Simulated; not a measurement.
# ScGa3 (AuCu3 type): other levels of theory at one geometry

An exercise on one series of results from a longer session: the logs are not shown, and one member is left open.

Program: an electronic-structure code. Level of theory: DFT at several levels, plane waves, PAW. These are calculated values, not measurements.

## The structure to begin with

The structure is cubic, space group Pm-3m (No. 221). Conventional cell: a = 4.124 Å, b = 4.124 Å, c = 4.124 Å, α = 90.00°, β = 90.00°, γ = 90.00°. Around Sc (site symmetry m-3m) lie 12 Ga at 2.92 Å. Ga (site symmetry 4/mmm) is surrounded by 4 Sc at 2.92 Å and 8 Ga at 2.92 Å.

Coordinates:

```
CELL_PARAMETERS angstrom
4.12400 0.00000 0.00000
0.00000 4.12400 0.00000
0.00000 0.00000 4.12400
ATOMIC_POSITIONS crystal
Sc 0.00000 0.00000 0.00000
Ga 0.00000 0.50000 0.50000
Ga 0.50000 0.50000 0.00000
Ga 0.50000 0.00000 0.50000
```

This cell comes from an earlier session at PBE: 17.535 Å³/atom at 0.00 GPa, on a 8×8×8 mesh, metallic.

Levels to run: PBE+SOC; r²SCAN; PBEsol; LDA. Hardware: 4 threads of Arm Neoverse V2, shared host.

The first run:

File input.yaml:

```yaml
crystal:
  lattice:
    - [4.1239977803, 0.0, 0.0]
    - [0.0, 4.1239977803, 0.0]
    - [0.0, 0.0, 4.1239977803]
  atoms:
    - { symbol: Sc, position: [0.0, 0.0, 0.0] }
    - { symbol: Ga, position: [0.0, 0.5, 0.5] }
    - { symbol: Ga, position: [0.5, 0.5, 0.0] }
    - { symbol: Ga, position: [0.5, 0.0, 0.5] }
basis:
  ecutwfc: 420
  ecutrho_ratio: 4
kpoints:
  mp_grid: { grid: [8, 8, 8] }
hamiltonian:
  xc: pbe
scf:
  occupations: { method: gaussian, width: 0.05 }
output:
  forces: true
  stress: true
  eigenvalues: true
  populations: true
  dos: { projected: true, de: 0.02 }
  write_density: true
  write_potential: true
  elf: true
  volumetric_format: npy
magnetization:
  noncollinear: true
  spin_orbit: true
```

The run is started by

```bash
> dft run input.yaml --threads 4 --pin off --max-ram 7168MiB --backend cpu --events-out ev --progress --plain --runs-dir out
```

Steps of the session up to this table: PBE+SOC; r²SCAN; PBEsol; LDA.

One table of the session follows, with a row left open; its other results are not shown here.

| level | pressure (GPa) |
| --- | --- |
| PBE | 0.0 |
| LDA | -6.8 |
| PBEsol | ? |
| PBE+SOC | 0.0 |
| r²SCAN | -2.5 |

Estimate the missing values for PBEsol.

**Answer.** pressure (GPa): -3.9. In the column «pressure (GPa)» it lies between LDA (-6.8) and r²SCAN (-2.5).

The pressure runs from -6.8 GPa (LDA) to 0.0 GPa (PBE); a negative pressure means that level wants a smaller cell, a positive one a larger cell. Total energies of different levels have different zeros and can't be compared.
